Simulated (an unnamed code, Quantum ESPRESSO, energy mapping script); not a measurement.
## MnO2: exchange couplings from total energies

How strongly do the moments of MnO2 couple under PBE+U (3.6 eV), QE, GBRV? The plan is to run several orders and fit a Heisenberg model.

Method: PBE with U = 3.6 eV on Mn d, atomic projectors; plane waves, collinear spin, no spin–orbit coupling, in Quantum ESPRESSO 7.5.

## 1. The structure

It takes space group P-3m1 (No. 164, trigonal). The conventional cell has a = 2.857 Å, b = 2.857 Å, c = 4.601 Å, α = 90.00°, β = 90.00°, γ = 120.00°. Nearest to Mn lie 6 O at 1.90 Å. Nearest to O lie 3 Mn at 1.90 Å. Farther neighbours and most contacts between anions are not listed.

The cell comes from a database of computed structures, and need not be the one that the compound takes in experiment.

The U corrects the self-interaction that lets semilocal functionals spread d and f electrons too far. Its value here is typed, not computed. These runs use Quantum ESPRESSO.

## 2. Order 1: parallel, cell A of 6 atoms

Each cell gets its own parallel run on the same mesh, so that most of the mesh error cancels in the differences.

The potential files are GBRV's for PBE; pw.x takes the functional from them.

pw.in reads:

```
&control
  calculation = 'scf'
  prefix = 'pw'
  outdir = './tmp/'
  pseudo_dir = './pseudo/'
  verbosity = 'low'
/
&system
  ibrav = 0
  nat = 6
  ntyp = 2
  ecutwfc = 45
  ecutrho = 360
  nbnd = 44
  occupations = 'smearing'
  smearing = 'fd'
  degauss = 0.00367493
  nspin = 2
  starting_magnetization(1) = 0.3000
/
&electrons
  conv_thr = 1.5e-08
  electron_maxstep = 120
  mixing_beta = 0.3
  mixing_mode = 'plain'
/
ATOMIC_SPECIES
  Mn 54.9380 Mn.upf
  O 15.9990 O.upf
CELL_PARAMETERS angstrom
  -2.85657818 0.00000000 0.00000000
  0.00000000 4.94773854 0.00000000
  1.42828909 -2.47386927 -4.60137406
ATOMIC_POSITIONS crystal
  Mn 0.75000000 0.75000000 0.50000000
  Mn 0.25000000 0.25000000 0.50000000
  O 0.35314628 0.01981295 0.70629257
  O 0.85314629 0.51981295 0.70629257
  O 0.64685372 0.98018705 0.29370743
  O 0.14685371 0.48018705 0.29370743
K_POINTS automatic
  8 5 8 0 0 0
HUBBARD {atomic}
U Mn-3d 3.6
```

Started as:

```sh
$ OMP_NUM_THREADS=1 mpirun -n 8 pw.x -nk 8 -in pw.in > pw.out
```

The program printed:

```text
Program PWSCF v.7.5 starts
[...]
unit-cell volume          =     438.8711 (a.u.)^3
     number of atoms/cell      =            6
[...]
number of electrons       =        54.00
     number of Kohn-Sham states=           44
     kinetic-energy cutoff     =      45.0000  Ry
     charge density cutoff     =     360.0000  Ry
     scf convergence threshold =      1.5E-08
[...]
Exchange-correlation= SLA  PW   PBE  PBE
[...]
Hubbard projectors: atomic
     Hubbard parameters of DFT+U (Dudarev formulation) in eV:
[...]
atomic species   magnetization
[...]
4 Sym. Ops., with inversion, found
[...]
number of k points=   165  Fermi-Dirac smearing, width (Ry)=  0.0037
[...]
Number of occupied Hubbard levels =   10.0000
     Atomic wfc used for Hubbard projectors are NOT orthogonalized
[...]
iteration #  1     ecut=    45.00 Ry     beta= 0.30
[...]
Number of occupied Hubbard levels =    9.0835
     total energy              =    -550.27658387 Ry
     estimated scf accuracy    <       4.40586735 Ry
     total magnetization       =     6.00 Bohr mag/cell
     absolute magnetization    =     7.00 Bohr mag/cell
     iteration #  2     ecut=    45.00 Ry     beta= 0.30
[...]
total energy              =    -551.09304950 Ry
     estimated scf accuracy    <       1.39417278 Ry
     total magnetization       =     6.00 Bohr mag/cell
     absolute magnetization    =     7.19 Bohr mag/cell
     iteration #  3     ecut=    45.00 Ry     beta= 0.30
[...]
total energy              =    -551.31020436 Ry
     estimated scf accuracy    <       0.16026866 Ry
     total magnetization       =     6.00 Bohr mag/cell
     absolute magnetization    =     7.17 Bohr mag/cell
     iteration #  4     ecut=    45.00 Ry     beta= 0.30
[...]
total energy              =    -551.33868171 Ry
     estimated scf accuracy    <       0.68932168 Ry
     total magnetization       =     6.00 Bohr mag/cell
     absolute magnetization    =     7.03 Bohr mag/cell
     iteration #  5     ecut=    45.00 Ry     beta= 0.30
[...]
total energy              =    -551.36990345 Ry
     estimated scf accuracy    <       0.04480017 Ry
     total magnetization       =     6.00 Bohr mag/cell
     absolute magnetization    =     7.08 Bohr mag/cell
     iteration #  6     ecut=    45.00 Ry     beta= 0.30
[...]
total energy              =    -551.37603201 Ry
     estimated scf accuracy    <       0.00039080 Ry
     total magnetization       =     6.00 Bohr mag/cell
     absolute magnetization    =     7.03 Bohr mag/cell
     iteration #  7     ecut=    45.00 Ry     beta= 0.30
[...]
total energy              =    -551.37621312 Ry
     estimated scf accuracy    <       0.00014425 Ry
     total magnetization       =     6.00 Bohr mag/cell
     absolute magnetization    =     7.02 Bohr mag/cell
     iteration #  8     ecut=    45.00 Ry     beta= 0.30
[...]
total energy              =    -551.37626344 Ry
     estimated scf accuracy    <       0.00008582 Ry
     total magnetization       =     6.00 Bohr mag/cell
     absolute magnetization    =     6.99 Bohr mag/cell
     iteration #  9     ecut=    45.00 Ry     beta= 0.30
[...]
total energy              =    -551.37630271 Ry
     estimated scf accuracy    <       0.00005609 Ry
     total magnetization       =     6.00 Bohr mag/cell
     absolute magnetization    =     6.96 Bohr mag/cell
     iteration # 10     ecut=    45.00 Ry     beta= 0.30
[...]
total energy              =    -551.37629513 Ry
     estimated scf accuracy    <       0.00005602 Ry
     total magnetization       =     6.00 Bohr mag/cell
     absolute magnetization    =     6.96 Bohr mag/cell
[...]
total energy              =    -551.37631919 Ry
[...]
iteration # 16     ecut=    45.00 Ry     beta= 0.30
[...]
total energy              =    -551.37631926 Ry
     estimated scf accuracy    <       0.00001874 Ry
     total magnetization       =     6.00 Bohr mag/cell
     absolute magnetization    =     6.93 Bohr mag/cell
     iteration # 17     ecut=    45.00 Ry     beta= 0.30
[...]
total energy              =    -551.37631932 Ry
     estimated scf accuracy    <       0.00001738 Ry
     total magnetization       =     6.00 Bohr mag/cell
     absolute magnetization    =     6.93 Bohr mag/cell
     iteration # 18     ecut=    45.00 Ry     beta= 0.30
[...]
total energy              =    -551.37631481 Ry
     estimated scf accuracy    <       0.00001894 Ry
     total magnetization       =     6.00 Bohr mag/cell
     absolute magnetization    =     6.93 Bohr mag/cell
     iteration # 19     ecut=    45.00 Ry     beta= 0.30
[...]
total energy              =    -551.37631790 Ry
     estimated scf accuracy    <       0.00000006 Ry
     total magnetization       =     6.00 Bohr mag/cell
     absolute magnetization    =     6.93 Bohr mag/cell
     iteration # 20     ecut=    45.00 Ry     beta= 0.30
[...]
Magnetic moment per site  (integrated on atomic sphere of radius R)
     atom   1 (R=0.275)  charge= 11.7405  magn=  2.7699
     atom   2 (R=0.275)  charge= 11.7405  magn=  2.7699
     atom   3 (R=0.275)  charge=  5.2557  magn= -0.1005
     atom   4 (R=0.275)  charge=  5.2557  magn= -0.1005
     atom   5 (R=0.275)  charge=  5.2557  magn= -0.1005
     atom   6 (R=0.275)  charge=  5.2557  magn= -0.1005
     End of self-consistent calculation
     =================== HUBBARD OCCUPATIONS ===================
     ------------------------ ATOM    1 ------------------------
     Tr[ns(  1)] (up, down, total) =   4.34820  1.36819  5.71640
     Atomic magnetic moment for atom   1 =   2.98001
     SPIN  1
     eigenvalues:
       0.682  0.682  0.995  0.995  0.995
     eigenvectors (columns):
       0.000 -0.000 -1.000  0.001 -0.000
      -0.761 -0.000 -0.000 -0.000 -0.649
       0.000 -0.761 -0.000 -0.649  0.000
       0.000 -0.649  0.000  0.761 -0.000
      -0.649 -0.000  0.000  0.000  0.761
     occupation matrix ns (before diag.):
       0.995 -0.000 -0.000 -0.000  0.000
      -0.000  0.813 -0.000  0.000 -0.155
      -0.000 -0.000  0.813 -0.155  0.000
      -0.000  0.000 -0.155  0.863 -0.000
[...]
SPIN  2
     eigenvalues:
[...]
eigenvectors (columns):
[...]
occupation matrix ns (before diag.):
[...]
------------------------ ATOM    2 ------------------------
     Tr[ns(  2)] (up, down, total) =   4.34820  1.36819  5.71640
     Atomic magnetic moment for atom   2 =   2.98001
     SPIN  1
     eigenvalues:
[...]
eigenvectors (columns):
[...]
occupation matrix ns (before diag.):
[...]
SPIN  2
     eigenvalues:
[...]
eigenvectors (columns):
[...]
occupation matrix ns (before diag.):
       0.145 -0.000 -0.000  0.000  0.000
      -0.000  0.315 -0.000  0.000  0.145
      -0.000 -0.000  0.315  0.145  0.000
       0.000  0.000  0.145  0.296 -0.000
       0.000  0.145  0.000 -0.000  0.296
     Number of occupied Hubbard levels =   11.4328
     Number of k-points >= 100: set verbosity='high' to print the bands.
     the Fermi energy is     8.3045 ev
!    total energy              =    -551.37631792 Ry
     estimated scf accuracy    <       0.00000001 Ry
     smearing contrib. (-TS)   =      -0.00000000 Ry
     internal energy E=F+TS    =    -551.37631792 Ry
     The total energy is F=E-TS. E is the sum of the following terms:
     one-electron contribution =    -384.51570119 Ry
     hartree contribution      =     214.85327260 Ry
     xc contribution           =     -82.26819354 Ry
     ewald contribution        =    -299.79950757 Ry
     Hubbard energy            =       0.35381179 Ry
     total magnetization       =     6.00 Bohr mag/cell
     absolute magnetization    =     6.93 Bohr mag/cell
     convergence has been achieved in  20 iterations
=------------------------------------------------------------------------------=
   JOB DONE.
=------------------------------------------------------------------------------=
```

Wall time 2.4 min (8 MPI ranks of Arm Neoverse V1, shared host); peak memory 1.4 GiB; 19 min of CPU time.

Spin moment in the sphere by atom:

```tsv
atom	spin moment in the sphere (μB)
Mn1	2.77
Mn2	2.77
O3	-0.10
O4	-0.10
O5	-0.10
O6	-0.10
```

The run ends ferromagnetic.

## 3. Compensated +− start in cell A (6 atoms)

This order reverses 4 of the 6 neighbours at 2.86 Å, 2 of the 2 neighbours at 4.60 Å and 4 of the 6 neighbours at 4.95 Å, counted for an average magnetic atom.

pw.in, as its differences from that of step 2:

```diff
@@ -10,6 +10,6 @@
   nat = 6
-  ntyp = 2
+  ntyp = 3
   ecutwfc = 45
   ecutrho = 360
-  nbnd = 44
+  nbnd = 39
   occupations = 'smearing'
@@ -19,2 +19,3 @@
   starting_magnetization(1) = 0.3000
+  starting_magnetization(2) = -0.3000
 /
@@ -27,3 +28,4 @@
 ATOMIC_SPECIES
-  Mn 54.9380 Mn.upf
+  Mn1 54.9380 Mn.upf
+  Mn2 54.9380 Mn.upf
   O 15.9990 O.upf
@@ -34,4 +36,4 @@
 ATOMIC_POSITIONS crystal
-  Mn 0.75000000 0.75000000 0.50000000
-  Mn 0.25000000 0.25000000 0.50000000
+  Mn1 0.75000000 0.75000000 0.50000000
+  Mn2 0.25000000 0.25000000 0.50000000
   O 0.35314628 0.01981295 0.70629257
@@ -43,2 +45,3 @@
 HUBBARD {atomic}
-U Mn-3d 3.6
+U Mn1-3d 3.6
+U Mn2-3d 3.6
```

The program printed:

```text
[banner, memory and clock lines left out]
Program PWSCF v.7.5 starts
[...]
unit-cell volume          =     438.8711 (a.u.)^3
     number of atoms/cell      =            6
[...]
number of electrons       =        54.00
     number of Kohn-Sham states=           39
     kinetic-energy cutoff     =      45.0000  Ry
     charge density cutoff     =     360.0000  Ry
     scf convergence threshold =      1.5E-08
[...]
Exchange-correlation= SLA  PW   PBE  PBE
[...]
Hubbard projectors: atomic
     Hubbard parameters of DFT+U (Dudarev formulation) in eV:
[...]
atomic species   magnetization
[...]
4 Sym. Ops., with inversion, found ( 2 have fractional translation)
[...]
number of k points=   165  Fermi-Dirac smearing, width (Ry)=  0.0037
[...]
Number of occupied Hubbard levels =   10.0000
     Atomic wfc used for Hubbard projectors are NOT orthogonalized
[...]
iteration #  1     ecut=    45.00 Ry     beta= 0.30
[...]
Number of occupied Hubbard levels =    9.0673
     total energy              =    -550.23789664 Ry
     estimated scf accuracy    <       4.49141949 Ry
     total magnetization       =     0.00 Bohr mag/cell
     absolute magnetization    =     6.87 Bohr mag/cell
     iteration #  2     ecut=    45.00 Ry     beta= 0.30
[...]
total energy              =    -551.06600457 Ry
     estimated scf accuracy    <       1.51289473 Ry
     total magnetization       =     0.00 Bohr mag/cell
     absolute magnetization    =     7.15 Bohr mag/cell
     iteration #  3     ecut=    45.00 Ry     beta= 0.30
[...]
total energy              =    -551.29652365 Ry
     estimated scf accuracy    <       0.17282579 Ry
     total magnetization       =    -0.00 Bohr mag/cell
     absolute magnetization    =     7.07 Bohr mag/cell
[...]
total energy              =    -551.36899283 Ry
[...]
iteration # 14     ecut=    45.00 Ry     beta= 0.30
[...]
total energy              =    -551.36899297 Ry
     estimated scf accuracy    <       0.00000003 Ry
     total magnetization       =    -0.00 Bohr mag/cell
     absolute magnetization    =     6.78 Bohr mag/cell
     iteration # 15     ecut=    45.00 Ry     beta= 0.30
[...]
Magnetic moment per site  (integrated on atomic sphere of radius R)
     atom   1 (R=0.275)  charge= 11.7405  magn=  2.6792
     atom   2 (R=0.275)  charge= 11.7405  magn= -2.6792
     atom   3 (R=0.275)  charge=  5.2555  magn= -0.0318
     atom   4 (R=0.275)  charge=  5.2555  magn=  0.0318
     atom   5 (R=0.275)  charge=  5.2555  magn=  0.0318
     atom   6 (R=0.275)  charge=  5.2555  magn= -0.0318
     End of self-consistent calculation
     =================== HUBBARD OCCUPATIONS ===================
     ------------------------ ATOM    1 ------------------------
     Tr[ns(  1)] (up, down, total) =   4.30980  1.42004  5.72984
     Atomic magnetic moment for atom   1 =   2.88977
     SPIN  1
     eigenvalues:
       0.650  0.671  0.994  0.997  0.997
     eigenvectors (columns):
       0.000  0.005 -0.698  0.000  0.716
      -0.753 -0.000 -0.000 -0.658  0.000
[...]
occupation matrix ns (before diag.):
[...]
SPIN  2
     eigenvalues:
[...]
eigenvectors (columns):
[...]
occupation matrix ns (before diag.):
[...]
------------------------ ATOM    2 ------------------------
     Tr[ns(  2)] (up, down, total) =   1.42004  4.30980  5.72984
     Atomic magnetic moment for atom   2 =  -2.88976
     SPIN  1
     eigenvalues:
[...]
eigenvectors (columns):
[...]
occupation matrix ns (before diag.):
[...]
SPIN  2
     eigenvalues:
[...]
eigenvectors (columns):
[...]
occupation matrix ns (before diag.):
[...]
0.002  0.000 -0.160  0.859 -0.000
       0.000 -0.172  0.000 -0.000  0.847
     Number of occupied Hubbard levels =   11.4597
     Number of k-points >= 100: set verbosity='high' to print the bands.
     the Fermi energy is     8.1509 ev
!    total energy              =    -551.36899305 Ry
     estimated scf accuracy    <          4.8E-09 Ry
     smearing contrib. (-TS)   =      -0.00000000 Ry
     internal energy E=F+TS    =    -551.36899305 Ry
     The total energy is F=E-TS. E is the sum of the following terms:
     one-electron contribution =    -384.51023453 Ry
     hartree contribution      =     214.82614084 Ry
     xc contribution           =     -82.24589728 Ry
     ewald contribution        =    -299.79950757 Ry
     Hubbard energy            =       0.36050549 Ry
     total magnetization       =    -0.00 Bohr mag/cell
     absolute magnetization    =     6.78 Bohr mag/cell
     convergence has been achieved in  15 iterations
```

It took 1.7 min on 8 MPI ranks; peak memory 1.4 GiB.

Spin moment in the sphere by atom:

```tsv
atom	spin moment in the sphere (μB)
Mn1	2.68
Mn2	-2.68
O3	-0.03
O4	0.03
O5	0.03
O6	-0.03
```

The run ends antiferromagnetic, 49.83 meV a magnetic atom above the parallel order of its cell.

## 4. Parallel start in cell B (6 atoms)

A new cell needs its own zero of energy.

This run holds the same structure in another cell (b 4.948 → 4.601 Å, c 5.416 → 4.948 Å, α 117.2 → 90.0°, β 105.3 → 90.0°).

pw.in reads:

```
&control
  calculation = 'scf'
  prefix = 'pw'
  outdir = './tmp/'
  pseudo_dir = './pseudo/'
  verbosity = 'low'
/
&system
  ibrav = 0
  nat = 6
  ntyp = 2
  ecutwfc = 45
  ecutrho = 360
  nbnd = 44
  occupations = 'smearing'
  smearing = 'fd'
  degauss = 0.00367493
  nspin = 2
  starting_magnetization(1) = 0.3000
/
&electrons
  conv_thr = 1.5e-08
  electron_maxstep = 120
  mixing_beta = 0.3
  mixing_mode = 'plain'
/
ATOMIC_SPECIES
  Mn 54.9380 Mn.upf
  O 15.9990 O.upf
CELL_PARAMETERS angstrom
  -2.85657818 0.00000000 0.00000000
  0.00000000 0.00000000 -4.60137406
  0.00000000 -4.94773854 0.00000000
ATOMIC_POSITIONS crystal
  Mn 0.50000000 0.50000000 0.50000000
  Mn 0.00000000 0.50000000 0.00000000
  O 0.00000000 0.70629257 0.33333333
  O 0.50000000 0.70629257 0.83333333
  O 0.50000000 0.29370743 0.16666667
  O 0.00000000 0.29370743 0.66666667
K_POINTS automatic
  7 5 4 0 0 0
HUBBARD {atomic}
U Mn-3d 3.6
```

The program printed:

```text
[banner, memory and clock lines left out]
Program PWSCF v.7.5 starts
[...]
unit-cell volume          =     438.8711 (a.u.)^3
     number of atoms/cell      =            6
[...]
number of electrons       =        54.00
     number of Kohn-Sham states=           44
     kinetic-energy cutoff     =      45.0000  Ry
     charge density cutoff     =     360.0000  Ry
[...]
The total energy is F=E-TS. E is the sum of the following terms:
     one-electron contribution =    -384.51633716 Ry
     hartree contribution      =     214.85389249 Ry
     xc contribution           =     -82.26816530 Ry
     ewald contribution        =    -299.79950757 Ry
     Hubbard energy            =       0.35380799 Ry
     total magnetization       =     6.00 Bohr mag/cell
     absolute magnetization    =     6.93 Bohr mag/cell
     convergence has been achieved in  14 iterations
[key lines of the parts left out:]
!    total energy              =    -551.37630957 Ry
the Fermi energy is     8.2984 ev
```

Wall time 28 s (8 MPI ranks); peak memory 0.96 GiB.

The run ends ferromagnetic. For each magnetic atom its energy differs from the parallel run of the first cell by 0.06 meV, an error that one common reference would have brought in.

## 5. Compensated +− start in cell B (6 atoms)

This order reverses 4 of the 6 neighbours at 2.86 Å, 0 of the 2 neighbours at 4.60 Å and 4 of the 6 neighbours at 4.95 Å, counted for an average magnetic atom.

pw.in, as its differences from that of step 4:

```diff
@@ -10,6 +10,6 @@
   nat = 6
-  ntyp = 2
+  ntyp = 3
   ecutwfc = 45
   ecutrho = 360
-  nbnd = 44
+  nbnd = 39
   occupations = 'smearing'
@@ -19,2 +19,3 @@
   starting_magnetization(1) = 0.3000
+  starting_magnetization(2) = -0.3000
 /
@@ -27,3 +28,4 @@
 ATOMIC_SPECIES
-  Mn 54.9380 Mn.upf
+  Mn1 54.9380 Mn.upf
+  Mn2 54.9380 Mn.upf
   O 15.9990 O.upf
@@ -34,4 +36,4 @@
 ATOMIC_POSITIONS crystal
-  Mn 0.50000000 0.50000000 0.50000000
-  Mn 0.00000000 0.50000000 0.00000000
+  Mn1 0.50000000 0.50000000 0.50000000
+  Mn2 0.00000000 0.50000000 0.00000000
   O 0.00000000 0.70629257 0.33333333
@@ -43,2 +45,3 @@
 HUBBARD {atomic}
-U Mn-3d 3.6
+U Mn1-3d 3.6
+U Mn2-3d 3.6
```

The program printed:

```text
[banner, memory and clock lines left out]
Program PWSCF v.7.5 starts
[...]
unit-cell volume          =     438.8711 (a.u.)^3
     number of atoms/cell      =            6
[...]
number of electrons       =        54.00
     number of Kohn-Sham states=           39
     kinetic-energy cutoff     =      45.0000  Ry
     charge density cutoff     =     360.0000  Ry
[...]
The total energy is F=E-TS. E is the sum of the following terms:
     one-electron contribution =    -384.51031554 Ry
     hartree contribution      =     214.82632508 Ry
     xc contribution           =     -82.24593483 Ry
     ewald contribution        =    -299.79950757 Ry
     Hubbard energy            =       0.36050171 Ry
     total magnetization       =     0.00 Bohr mag/cell
     absolute magnetization    =     6.78 Bohr mag/cell
     convergence has been achieved in  15 iterations
[key lines of the parts left out:]
!    total energy              =    -551.36893115 Ry
the Fermi energy is     8.1369 ev
```

Run time: 28 s. Hardware: 8 MPI ranks; peak memory 0.97 GiB.

The run ends antiferromagnetic, 50.19 meV a magnetic atom above the parallel order of its cell.

(Continued in part 2 of 2.)

[Logs and program files are shortened in this print: banners, set-up blocks, solver, clock and traceback lines can be left out without a mark of their own.]

[Logs are printed without paths, hosts, clocks, repeated set-up lines and the standing remarks that a program may print on its own settings, such as how far it seeks lower states.]

[Hosts, paths, dates, database ids (printed as entryN), source tags and the programs' standing remarks are cut or masked in the printed files.]

[Where a cell is said to come from a database of computed structures, the database is the Materials Project.]
